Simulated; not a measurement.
All numbers below come from an electronic-structure code, DFT PBE, scalar-relativistic, plane waves, PAW. Settings: cutoff 420 eV, Γ-centred meshes spaced at most about 0.3 Å⁻¹, and about 0.25 Å⁻¹ or finer for metals (2π included), Gaussian smearing. No spin polarisation.

Formation energies are uncorrected and refer to the elements' standard structures at the same level (F₂ as a molecule).

All energies are static (0 K, no zero-point motion). The comparison covers the computed candidates alone.

A search for In3F gave 4 distinct relaxed structures. Coordination counts In atoms around F (those within 1.25 times the shortest such distance or 1.15 times the sum of covalent radii; a plus sign parts nearer from farther groups; the shortest distance is added where it is long for a bond). Cells relaxed within their symmetry can be saddle points.

Problem. Which structure of In3F came out lowest?

Solution. The one with space group Im-3m (No. 229), reached from: random cell. It has a = 5.802 Å, 24.4 Å³/atom, no gap on the mesh. In is surrounded by 2 F at 2.90 Å and 4 In at 2.90 Å; around F lie 6 In at 2.90 Å (long contacts). Its energy over the elements is −0.66 eV/atom. It lies below the elements, which doesn't yet make it stable against other compounds or structures. An observed structure of this formula, if there is one, may be missing.

```cif
data_structure
_symmetry_space_group_name_H-M 'P 1'
_symmetry_Int_Tables_number 1
_cell_length_a 5.0246
_cell_length_b 5.0246
_cell_length_c 5.0246
_cell_angle_alpha 109.471
_cell_angle_beta 109.471
_cell_angle_gamma 109.471
_cell_volume 97.65
loop_
_atom_site_label
_atom_site_type_symbol
_atom_site_fract_x
_atom_site_fract_y
_atom_site_fract_z
_atom_site_occupancy
In1 In 0.00000 0.50000 0.50000 1
In2 In 0.50000 0.00000 0.50000 1
In3 In 0.50000 0.50000 0.00000 1
F1 F 0.00000 0.00000 0.00000 1
```

Problem. How much higher is the I4/mmm structure with 22.5 Å³/atom and coordination F 8+6 from 3.1 Å (reached from: TiAl3 (D0_22) type (I4/mmm))?

Solution. 72 meV/atom. It has no gap on its mesh.

Problem. How much higher is the R-3c structure with 23.9 Å³/atom and coordination F 6 from 2.7 Å (reached from: ScF3 type (R-3c))?

Solution. 11 meV/atom. It has no gap on its mesh.

Some types were kept out of the candidates beforehand, so the set may lack a known form.
